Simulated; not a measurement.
Method: DFT PBE, scalar-relativistic, plane waves, PAW. All cells share a 420 eV cutoff and Γ-centred k meshes spaced at most about 0.3 Å⁻¹ (about 0.25 or finer for metals, 2π included). No spin polarisation.

Each guess is relaxed in cell and atoms at zero pressure, on a coarse mesh first where it starts far from rest and then on a converged one. The steps can't lower the symmetry of the start, but it can rise. Energies are static (0 K, no zero-point motion).

Two unrelaxed guesses for LaTe4:

A.

```xyz
5
Lattice="4.8264 0.0000 0.0000 0.0000 4.8264 0.0000 0.0000 0.0000 8.0826" Properties=species:S:1:pos:R:3 pbc="T T T"
La    0.0000    0.0000    3.1984
Te    2.4132    0.0000    1.0962
Te    0.0000    2.4132    1.0962
Te    2.4132    2.4132    6.2033
Te    0.0000    0.0000    6.3549
```

B.

```xyz
5
Lattice="3.5946 2.0753 3.9728 -3.5946 2.0753 3.9728 0.0000 -4.1507 3.9728" Properties=species:S:1:pos:R:3 pbc="T T T"
La    0.0000    0.0000    0.5053
Te   -1.5430    0.8908    2.3843
Te    0.0000   -1.7816    2.3843
Te    1.5430    0.8908    2.3843
Te    0.0000    0.0000    5.1021
```

Question: Do they relax into the same structure? If not, which is lower?

Answer: No. A ends lower, by 29 meV/atom. A: P4mm at 37.7 Å³/atom → P4mm at 37.5 Å³/atom; B: R3m at 35.6 Å³/atom → R3m at 51.3 Å³/atom. Counting Te atoms around La (those within 1.25 times the shortest such distance or 1.15 times the sum of covalent radii; a plus sign parts nearer from farther groups), the end of A has La 5+4 and the end of B has La 7. The end of B holds Te–Te units of three or more atoms (shortest 2.90 Å); in the end of A the shortest Te–Te distance is 3.19 Å, near bonding range too. End of A. Conventional cell: a = 4.506 Å, c = 9.227 Å. La is surrounded by 1 Te at 3.02 Å, 4 Te at 3.24 Å and 4 Te at 3.91 Å; Te on a site of symmetry 2mm is surrounded by 4 Te at 3.19 Å and 2 La at 3.24 Å; around Te on a site of symmetry 4mm lie 4 Te at 3.28 Å; 1 more site not described. End of B. Conventional cell: a = 8.254 Å, c = 13.037 Å. Around La lie 7 Te at 3.19–3.29 Å; Te on a site of symmetry m has 1 Te at 2.90 Å, 2 La at 3.19–3.29 Å and 2 Te at 3.71 Å; around Te on a site of symmetry 3m lie 3 Te at 2.90 Å and 1 La at 3.20 Å.

Ends held by symmetry can be saddle points. For metals, differences of a few meV/atom aren't resolved. Weakly bound directions are ill-defined at this level, which has no dispersion term (P4mm), and this can change margins and order among such cells. Spin–orbit coupling, which can matter for Te, is left out. In P4mm, R3m an odd number of electrons in the primitive cell allows no gap without spin; a larger cell or a magnetic state could open one.
